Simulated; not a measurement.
Theory: DFT PBE, scalar-relativistic, plane waves, PAW. Settings: cutoff 420 eV, Γ-centred meshes spaced at most about 0.3 Å⁻¹, and about 0.25 Å⁻¹ or finer for metals (2π included), Gaussian smearing. Spin is collinear.

Each guess is relaxed in cell and atoms at zero pressure, on a coarse mesh first where it starts far from rest and then on a converged one. The steps can't lower the symmetry of the start, but it can rise. Energies are static (0 K, no zero-point motion).

Two unrelaxed guesses for Ti2B2Os:

Guess 1.

```yaml
crystal:
  lattice:
    - [3.88897, 0.00000, 0.00000]
    - [-1.94448, 3.36795, 0.00000]
    - [0.00000, 0.00000, 5.42248]
  atoms:
    - { symbol: Ti, position: [0.33333, 0.66667, 0.50000] }
    - { symbol: Ti, position: [0.66667, 0.33333, 0.50000] }
    - { symbol: B, position: [0.00000, 0.00000, 0.30288] }
    - { symbol: B, position: [0.00000, 0.00000, 0.69712] }
    - { symbol: Os, position: [0.00000, 0.00000, 0.00000] }
```

Guess 2.

```yaml
crystal:
  lattice:
    - [3.54468, 0.00000, 0.00000]
    - [-1.77234, 3.06978, 0.00000]
    - [0.00000, 0.00000, 5.27788]
  atoms:
    - { symbol: Ti, position: [0.33333, 0.66667, 0.50000] }
    - { symbol: Ti, position: [0.66667, 0.33333, 0.50000] }
    - { symbol: B, position: [0.33333, 0.66667, 0.00000] }
    - { symbol: B, position: [0.66667, 0.33333, 0.00000] }
    - { symbol: Os, position: [0.00000, 0.00000, 0.00000] }
```

Question: Do they relax into the same structure? If not, which is lower?

Answer: No. Guess 2 ends lower, by 263 meV/atom. Guess 1: P6/mmm at 14.2 Å³/atom → P6/mmm at 15.5 Å³/atom; Guess 2: P6/mmm at 11.5 Å³/atom → P6/mmm at 12.0 Å³/atom. Counting B atoms around Os and Ti (those within 1.25 times the shortest such distance or 1.15 times the sum of covalent radii, 1.27 where that leaves under three), the end of guess 1 has Ti 6, Os 2 and the end of guess 2 has Ti 2, Os 6. The end of guess 1 holds B–B pairs (shortest 1.57 Å); in the end of guess 2 the shortest B–B distance is 2.30 Å. End of guess 1. Conventional cell: a = 4.029 Å, c = 5.524 Å. Around Ti lie 3 Ti at 2.33 Å and 6 B at 2.46 Å; B has 1 B at 1.57 Å, 1 Os at 1.97 Å and 6 Ti at 2.46 Å; Os has 2 B at 1.97 Å. End of guess 2. Conventional cell: a = 3.986 Å, c = 4.369 Å. Ti has 2 B at 2.18 Å, 3 Ti at 2.30 Å, 6 B at 3.17 Å and 6 Os at 3.17 Å; B has 2 Ti at 2.18 Å, 3 B at 2.30 Å and 3 Os at 2.30 Å; Os is surrounded by 6 B at 2.30 Å and 12 Ti at 3.17 Å.

Ends held by symmetry can be saddle points. Neither end is the lowest form computed: that has space group P-3m1 (No. 164) and lies 0.97 eV/atom below the better end. Even the lowest of the cells shown lies +0.72 eV/atom against the elements. Spin–orbit coupling, which can matter for Os, is left out. Another magnetic order may lie lower. Some types were kept out of the candidates beforehand, so the set may lack a known form.
